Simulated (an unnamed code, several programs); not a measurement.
InGaAs2 as one 4-atom ordering (R3m) on the zincblende lattice, relaxed with r2SCAN in the unnamed code (plane waves, PAW): it is trigonal, R3m (No. 160); a = 4.166 Å, c = 20.455 Å in the conventional setting, 25.62 Å³ an atom. Ga is surrounded by 4 As at 2.45–2.52 Å; In is surrounded by 4 As at 2.59–2.64 Å; As is surrounded by 3 Ga at 2.52 Å and 1 In at 2.64 Å; As is surrounded by 1 Ga at 2.45 Å and 3 In at 2.59 Å. The cell was then scaled with its shape and fractional coordinates held, which makes it stiffer than a relaxed compression. Simulation only: spin-unpolarised, and no claim that this is the phase found in nature.

```csv
V (Å³/atom),E (meV/atom)
24.079,20.50
25.616,0.00
26.385,4.26
27.153,16.10
```

Question: Pass a cubic E = c₀ + c₁u + c₂u² + c₃u³, with u = V − 25.808 Å³, through these points.

Answer: c₀ = 0.27, c₁ = +2.833, c₂ = 7.417, c₃ = -0.5726 (meV and Å³).

Question: Where is the minimum, and what bulk modulus follows?

Answer: dE/du = 0 at u = -0.187, so V₀ = 25.62 Å³. B = V₀ d²E/dV² = 25.62 × (2c₂ + 6c₃u) = 25.62 × 15.475 = 396 meV/Å³, and 1 meV/Å³ is 0.16022 GPa: 64 GPa. A third-order Birch-Murnaghan fit to all five points gives 25.62 Å³ and 63 GPa.

Question: Predict the energy and the pressure at the withheld volume, 24.848 Å³.

Answer: With u = -0.960: E ≈ 4.89 meV and P = −dE/dV ≈ +2.08 GPa. The run gives 4.81 meV and, from its stress, +2.07 GPa.

Time and hardware: 5 of the runs behind this (r2SCAN single point; inputs of 4 atoms) took 14 to 18 s of wall time each (median 15 s), on 2 threads of Arm Neoverse V1. Launch command: `dft run input.yaml --threads 2 --pin off --max-ram 2764MiB --backend cpu --events-out ev --progress --plain --runs-dir out`. The hosts were shared, so the times are rough. The unnamed code was a development build.
